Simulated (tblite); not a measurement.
# GFN2-xTB (tblite) on SiS2: a test of settings

Which settings matter? One reference run, then one change at a time; some changes are unwise on purpose.

Method: GFN2-xTB (tblite), atoms fixed, no spin polarisation, in tblite 0.8.0.

## 1. The structure to begin with

Symmetry: R-3m, No. 166, trigonal system. Conventional cell: a = 3.282 Å, b = 3.282 Å, c = 17.796 Å, α = 90.00°, β = 90.00°, γ = 120.00°. Si (site symmetry -3m) has 6 S at 2.30 Å as nearest neighbours. Around S (site symmetry 3m) lie 3 Si at 2.30 Å.

As a file:

```cif
data_structure
_symmetry_space_group_name_H-M 'R-3m:H'
_symmetry_Int_Tables_number 166
_cell_length_a 3.2821
_cell_length_b 3.2821
_cell_length_c 17.7957
_cell_angle_alpha 90.000
_cell_angle_beta 90.000
_cell_angle_gamma 120.000
_cell_volume 166.02
loop_
_atom_site_label
_atom_site_type_symbol
_atom_site_symmetry_multiplicity
_atom_site_Wyckoff_symbol
_atom_site_fract_x
_atom_site_fract_y
_atom_site_fract_z
_atom_site_occupancy
Si1 Si 3 a 0.00000 0.00000 0.00000 1
S1 S 6 c 0.33333 0.66667 0.92630 1
```

The structure type (CdCl2 (3R octahedral) bulk) is imposed and need not be the compound's stable one.

## 2. The reference run

run.py

```python
import json
from ase import Atoms
from ase.build import make_supercell
from ase.units import Bohr, GPa, Hartree
from tblite.interface import Calculator

atoms = Atoms(['Si', 'S', 'S'],
              cell=[[1.641061, 0.947467, 5.931899], [-1.641061, 0.947467, 5.931899], [0.0, -1.894934, 5.931899]],
              scaled_positions=[[-0.0, -0.0, -0.0], [0.259632, 0.259632, 0.259632], [0.740368, 0.740368, 0.740368]],
              pbc=True)
cluster = make_supercell(atoms, [[3, -3, 0], [0, 3, -3], [1, 1, 1]])
calc = Calculator('GFN2-xTB', cluster.numbers, cluster.positions / Bohr, lattice=cluster.cell[:] / Bohr, periodic=cluster.pbc)
calc.set('temperature', 0.02 / Hartree)
calc.set('max-iter', 150)
res = calc.singlepoint()
levels = res.get('orbital-energies') * Hartree
nv = round(res.get('orbital-occupations').sum() / 2)
cells = len(cluster) // len(atoms)
out = {'energy_per_cell': res.get('energy') * Hartree / cells, 'homo': levels[nv - 1], 'lumo': levels[nv],
       'stress': (-res.get('virial') * Hartree / cluster.get_volume() / GPa).tolist(), 'charges': res.get('charges')[:len(atoms)].tolist(), 'electrons': 2 * nv / cells}
json.dump(out, open('results.json', 'w'))
for key, value in out.items():
    print(key, value)
```

Started as:

```console
> python run.py
```

Log:

```text
------------------------------------------------------------
  cycle        total energy    energy error   density error
------------------------------------------------------------
      1     -209.4330839131  -2.1005874E+02   4.5981759E-01
      2     -210.6390628871  -1.2059790E+00   5.3126739E-01
      3     -224.2392247724  -1.3600162E+01   2.5774381E-01
      4     -220.6538837517   3.5853410E+00   2.5770691E-01
      5     -221.2265004468  -5.7261670E-01   2.3778661E-01
      6     -224.3855077028  -3.1590073E+00   1.7824358E-02
      7     -224.4014299150  -1.5922212E-02   8.2633725E-03
      8     -224.4004434076   9.8650733E-04   5.5831415E-03
      9     -224.4013749139  -9.3150630E-04   3.6460693E-03
     10     -224.4020249597  -6.5004577E-04   1.4104353E-03
     11     -224.4021132595  -8.8299782E-05   8.3101889E-04
     12     -224.4021424679  -2.9208439E-05   5.1635602E-04
     13     -224.4021584335  -1.5965547E-05   1.8317344E-04
     14     -224.4021597708  -1.3373208E-06   1.1723472E-04
     15     -224.4021606048  -8.3403421E-07   3.4139185E-05
     16     -224.4021606766  -7.1745745E-08   7.9754137E-07
------------------------------------------------------------

 total:                                   6.957 sec
energy_per_cell -226.15903032860535
homo -11.022160245186745
lumo -7.799004538347576
stress [[0.5820752385787985, 1.3794926749927957e-06, 6.432968981230604e-07], [1.379492675126762e-06, 0.5820780264854359, -6.036978131540339e-07], [6.432968987152062e-07, -6.036978130635696e-07, -3.4147851687816013]]
charges [0.634281341408788, -0.3171421974097427, -0.317141415316455]
electrons 16.0
```

It took 7.5 s on 1 thread of Arm Neoverse V2, shared host; peak memory 0.16 GiB.

Gap 3.22 eV; pressure -0.8 GPa. The 81 atoms of the cluster fold only a few k-points onto the zone centre, so gap and energy may not be converged in the cluster's size.

## 3. Change: accuracy = 10.0

run.py: that of step 2 with these lines changed.

```diff
@@ -14,2 +14,3 @@
 calc.set('max-iter', 150)
+calc.set('accuracy', 10.0)
 res = calc.singlepoint()
```

Started as:

```console
> python run.py
```

Log:

```text
------------------------------------------------------------
  cycle        total energy    energy error   density error
------------------------------------------------------------
      1     -209.4330784079  -2.1005874E+02   4.5981869E-01
      2     -210.6390491291  -1.2059707E+00   5.3127167E-01
      3     -224.2392249367  -1.3600176E+01   2.5774635E-01
      4     -220.6539509923   3.5852739E+00   2.5770615E-01
      5     -221.2264459385  -5.7249495E-01   2.3779002E-01
      6     -224.3855051279  -3.1590592E+00   1.7826382E-02
      7     -224.4014327382  -1.5927610E-02   8.2638554E-03
      8     -224.4004463288   9.8640941E-04   5.5834414E-03
      9     -224.4013779340  -9.3160526E-04   3.6462918E-03
     10     -224.4020280724  -6.5013838E-04   1.4104407E-03
     11     -224.4021163718  -8.8299371E-05   8.3103114E-04
     12     -224.4021455801  -2.9208318E-05   5.1637522E-04
     13     -224.4021615468  -1.5966667E-05   1.8317876E-04
     14     -224.4021628842  -1.3374237E-06   1.1723588E-04
------------------------------------------------------------

 total:                                   6.286 sec
energy_per_cell -226.159032553493
homo -11.022238371898876
lumo -7.79922039298577
stress [[0.582748129779011, 1.3185735424732141e-06, 5.582629667052348e-07], [1.3185735425810806e-06, 0.5827508492327693, -5.541820544567304e-07], [5.582629659420589e-07, -5.54182054141209e-07, -3.409787020976279]]
charges [0.6338133811242231, -0.3169186637559544, -0.3169141709083473]
electrons 16.0
```

Wall time 6.8 s (1 thread of Arm Neoverse V2, shared host); peak memory 0.16 GiB.

Against the reference run the gap moves by 0.00 eV and the energy by 0.0 meV/atom.

## 4. Change: temperature = 0.001

run.py: that of step 3 with these lines changed.

```diff
@@ -12,5 +12,4 @@
 calc = Calculator('GFN2-xTB', cluster.numbers, cluster.positions / Bohr, lattice=cluster.cell[:] / Bohr, periodic=cluster.pbc)
-calc.set('temperature', 0.02 / Hartree)
+calc.set('temperature', 0.001 / Hartree)
 calc.set('max-iter', 150)
-calc.set('accuracy', 10.0)
 res = calc.singlepoint()
```

Started as:

```console
> python run.py
```

Log:

```text
------------------------------------------------------------
  cycle        total energy    energy error   density error
------------------------------------------------------------
      1     -209.4330839131  -2.1005874E+02   4.5981759E-01
      2     -210.6390628871  -1.2059790E+00   5.3126739E-01
      3     -224.2392247724  -1.3600162E+01   2.5774381E-01
      4     -220.6538837517   3.5853410E+00   2.5770691E-01
      5     -221.2265004468  -5.7261670E-01   2.3778661E-01
      6     -224.3855077028  -3.1590073E+00   1.7824358E-02
      7     -224.4014299150  -1.5922212E-02   8.2633725E-03
      8     -224.4004434076   9.8650733E-04   5.5831415E-03
      9     -224.4013749139  -9.3150630E-04   3.6460693E-03
     10     -224.4020249597  -6.5004577E-04   1.4104353E-03
     11     -224.4021132595  -8.8299782E-05   8.3101889E-04
     12     -224.4021424679  -2.9208439E-05   5.1635602E-04
     13     -224.4021584335  -1.5965547E-05   1.8317344E-04
     14     -224.4021597708  -1.3373208E-06   1.1723472E-04
     15     -224.4021606048  -8.3403421E-07   3.4139185E-05
     16     -224.4021606766  -7.1745745E-08   7.9754137E-07
------------------------------------------------------------

 total:                                   6.969 sec
energy_per_cell -226.15903032860535
homo -11.022160245186745
lumo -7.799004538347576
stress [[0.5820752385787985, 1.3794926749927957e-06, 6.432968981230604e-07], [1.379492675126762e-06, 0.5820780264854359, -6.036978131540339e-07], [6.432968987152062e-07, -6.036978130635696e-07, -3.4147851687816013]]
charges [0.634281341408788, -0.3171421974097427, -0.317141415316455]
electrons 16.0
```

Wall time 7.5 s (1 thread of Arm Neoverse V2, shared host); peak memory 0.16 GiB.

Against the reference run the gap moves by 0.00 eV and the energy by 0.0 meV/atom.

## 5. Change: method = IPEA1-xTB

run.py: that of step 4 with these lines changed.

```diff
@@ -11,4 +11,4 @@
 cluster = make_supercell(atoms, [[3, -3, 0], [0, 3, -3], [1, 1, 1]])
-calc = Calculator('GFN2-xTB', cluster.numbers, cluster.positions / Bohr, lattice=cluster.cell[:] / Bohr, periodic=cluster.pbc)
-calc.set('temperature', 0.001 / Hartree)
+calc = Calculator('IPEA1-xTB', cluster.numbers, cluster.positions / Bohr, lattice=cluster.cell[:] / Bohr, periodic=cluster.pbc)
+calc.set('temperature', 0.02 / Hartree)
 calc.set('max-iter', 150)
```

Started as:

```console
> python run.py
```

Log:

```text
------------------------------------------------------------
  cycle        total energy    energy error   density error
------------------------------------------------------------
      1     -258.6227274509  -2.5867026E+02   6.1238798E-01
      2     -259.8400803503  -1.2173529E+00   3.3667555E-01
      3     -259.5784928053   2.6158754E-01   2.0765822E-01
      4     -260.3625820224  -7.8408922E-01   3.8232559E-02
      5     -260.3655498884  -2.9678660E-03   2.7727505E-02
      6     -260.3888343651  -2.3284477E-02   9.6184360E-04
      7     -260.3888649026  -3.0537484E-05   8.3508796E-05
      8     -260.3888649764  -7.3803278E-08   5.4618871E-05
      9     -260.3888650735  -9.7076054E-08   2.8360254E-07
------------------------------------------------------------

 total:                                   3.431 sec
energy_per_cell -262.42747866524456
homo -8.040639525832617
lumo -2.9243778477345272
stress [[-3.002532842482827, 4.994147577728526e-15, -1.093539864415495e-14], [4.686560905615079e-15, -3.002531113761508, -1.6080776538171573e-07], [-1.1193962067819701e-14, -1.608077649866896e-07, -9.605555763799078]]
charges [0.33556431912092877, -0.1677821595605378, -0.16778215956048367]
electrons 16.0
```

It took 4 s on 1 thread of Arm Neoverse V2, shared host; peak memory 0.16 GiB.

Totals of another method or basis aren't compared here.

## 6. Change: charge = -2.0

run.py: that of step 5 with these lines changed.

```diff
@@ -11,3 +11,3 @@
 cluster = make_supercell(atoms, [[3, -3, 0], [0, 3, -3], [1, 1, 1]])
-calc = Calculator('IPEA1-xTB', cluster.numbers, cluster.positions / Bohr, lattice=cluster.cell[:] / Bohr, periodic=cluster.pbc)
+calc = Calculator('GFN2-xTB', cluster.numbers, cluster.positions / Bohr, lattice=cluster.cell[:] / Bohr, charge=-2.0, periodic=cluster.pbc)
 calc.set('temperature', 0.02 / Hartree)
```

Started as:

```console
> python run.py
```

Log:

```text
------------------------------------------------------------
  cycle        total energy    energy error   density error
------------------------------------------------------------
      1     -209.8395000508  -2.1046516E+02   4.6319127E-01
      2     -211.0877543066  -1.2482543E+00   5.4129243E-01
      3     -224.7234425533  -1.3635688E+01   2.6558871E-01
      4     -220.5603383217   4.1631042E+00   2.7514126E-01
      5     -221.0607758242  -5.0043750E-01   2.5966778E-01
      6      308.0296392647   5.2909042E+02   9.4048767E-01
      7      50.17102844401  -2.5785861E+02   5.8697709E-01
      8     -117.3302330420  -1.6750126E+02   3.4407238E-01
      9     -224.1410652633  -1.0681083E+02   6.6854153E-02
     10     -224.6700353788  -5.2897012E-01   4.3598563E-02
     11     -224.8083896888  -1.3835431E-01   2.8576528E-02
     12     -224.8640516415  -5.5661953E-02   1.9197432E-02
     13     -224.7815438755   8.2507766E-02   1.2335213E-02
     14     -224.7216139776   5.9929898E-02   1.4723934E-02
     15     -224.8167283186  -9.5114341E-02   1.2046150E-02
     16     -224.8628857857  -4.6157467E-02   7.7015243E-03
     17     -224.8900508883  -2.7165103E-02   6.0867796E-03
     18     -224.8981473413  -8.0964529E-03   5.4700062E-03
     19     -224.9060150613  -7.8677201E-03   4.0401590E-03
     20     -224.9014601345   4.5549268E-03   3.8723604E-03
     21     -224.9057740543  -4.3139198E-03   3.3442213E-03
     22     -224.9030122770   2.7617773E-03   3.4198447E-03
     23     -224.9040645674  -1.0522904E-03   3.0547033E-03
     24     -224.8982715730   5.7929944E-03   3.5379876E-03
     25     -224.9009454263  -2.6738533E-03   3.1992692E-03
     26     -224.9027142504  -1.7688241E-03   2.9250801E-03
     27     -224.9026440457   7.0204683E-05   2.8871471E-03
[... 17 lines of this table left out ...]
     45     -224.9070190257  -1.8945418E-05   1.7761482E-04
     46     -224.9070269963  -7.9706049E-06   1.0976600E-04
     47     -224.9070303735  -3.3771903E-06   8.6608201E-05
     48     -224.9070315295  -1.1560134E-06   7.3741504E-05
     49     -224.9070306805   8.4905531E-07   5.9419830E-05
     50     -224.9070307655  -8.5005354E-08   5.0322635E-05
     51     -224.9070312540  -4.8857780E-07   3.5523155E-05
     52     -224.9070314065  -1.5248531E-07   2.9337412E-05
     53     -224.9070314280  -2.1426246E-08   2.8113428E-05
     54     -224.9070313172   1.1074007E-07   3.4809067E-05
     55     -224.9070313081   9.1179686E-09   3.2666697E-05
     56     -224.9070314918  -1.8367336E-07   2.2344674E-05
     57     -224.9070315526  -6.0796850E-08   1.6216142E-05
------------------------------------------------------------

 total:                                  14.887 sec
energy_per_cell -226.66785389523787
homo -5.807324749437267
lumo -5.807324511343766
stress [[1.6090736480537933, -1.6662540205736557e-06, 1.1755737589473838e-06], [-1.6662540204233023e-06, 1.6090716322789373, -1.5128273742553245e-06], [1.175573758933462e-06, -1.5128273747432195e-06, -1.8346743142160356]]
charges [0.6183188494220047, -0.34624166862062405, -0.34619418061540075]
electrons 16.074074074074073
```

Run time: 15 s. Hardware: 1 thread of Arm Neoverse V2, shared host; peak memory 0.16 GiB.

A charged periodic cell is another system, so nothing is compared.

## 7. Change: cluster = 1x1x1

run.py: that of step 6 with these lines changed.

```diff
@@ -10,4 +10,4 @@
               pbc=True)
-cluster = make_supercell(atoms, [[3, -3, 0], [0, 3, -3], [1, 1, 1]])
-calc = Calculator('GFN2-xTB', cluster.numbers, cluster.positions / Bohr, lattice=cluster.cell[:] / Bohr, charge=-2.0, periodic=cluster.pbc)
+cluster = make_supercell(atoms, [[1, -1, 0], [0, 1, -1], [1, 1, 1]])
+calc = Calculator('GFN2-xTB', cluster.numbers, cluster.positions / Bohr, lattice=cluster.cell[:] / Bohr, periodic=cluster.pbc)
 calc.set('temperature', 0.02 / Hartree)
```

Started as:

```console
> python run.py
```

Log:

```text
------------------------------------------------------------
  cycle        total energy    energy error   density error
------------------------------------------------------------
      1     -22.12344530846  -2.2192963E+01   5.1169820E-01
      2     -22.42406361192  -3.0061830E-01   3.6738480E-01
      3     -23.29561752364  -8.7155391E-01   2.2410718E-01
      4     -23.43413117423  -1.3851365E-01   1.9383718E-01
      5     -23.73382442584  -2.9969325E-01   4.5264510E-02
      6     -23.73476394256  -9.3951672E-04   4.3141805E-02
      7     -23.74945090298  -1.4686960E-02   3.3482510E-03
      8     -23.74946252918  -1.1626203E-05   1.8472071E-03
      9     -23.74945076758   1.1761603E-05   1.7336670E-03
     10     -23.74945537599  -4.6084083E-06   1.2835759E-03
     11     -23.74946351624  -8.1402574E-06   1.1920635E-04
     12     -23.74946357056  -5.4315802E-08   8.9324813E-05
     13     -23.74946362697  -5.6407977E-08   3.7759106E-05
     14     -23.74946363950  -1.2532848E-08   5.7915294E-06
------------------------------------------------------------

 total:                                   0.546 sec
energy_per_cell -215.41860765537922
homo -11.30105775680006
lumo -7.529265500731681
stress [[46.354277452728475, -1.8172342525807473e-05, 6.307759491292412e-06], [-1.8172342526569802e-05, 46.354256000354646, -3.0234054523877162e-06], [6.307759491447566e-06, -3.023405452037208e-06, 18.842434122767962]]
charges [0.6445911136693956, -0.32229737917525736, -0.3222964958579663]
electrons 16.0
```

It took 1.1 s on 1 thread of Arm Neoverse V2, shared host; peak memory 0.091 GiB.

Against the reference run the gap moves by +0.55 eV and the energy by +3580.1 meV/atom. One cell at the zone centre alone can't describe the crystal.

## 8. What moved

| change | ends | gap (eV) | energy (meV/atom) | pressure (GPa) | time |
| --- | --- | --- | --- | --- | --- |
| none | converged | 3.22 | 0 | -0.8 | 7.5 s |
| accuracy = 10.0 | converged | 0.00 | 0.0 | 0.0 | 6.8 s |
| temperature = 0.001 | converged | 0.00 | 0.0 | 0.0 | 7.5 s |
| method = IPEA1-xTB | converged | +1.89 | – | -4.5 | 4 s |
| charge = -2.0 | converged | – | – | – | 15 s |
| cluster = 1x1x1 | converged | +0.55 | +3580.1 | +37.9 | 1.1 s |

The first row holds values, the others changes from it. Keys are the program's: temperature in eV (tblite) or K (CP2K), cutoffs in Ry, CUTOFP in Å. Among the numerical settings, cluster = 1x1x1 moves the energy most (+3580.1 meV/atom). The changed runs test settings; they are no properties of the crystal.
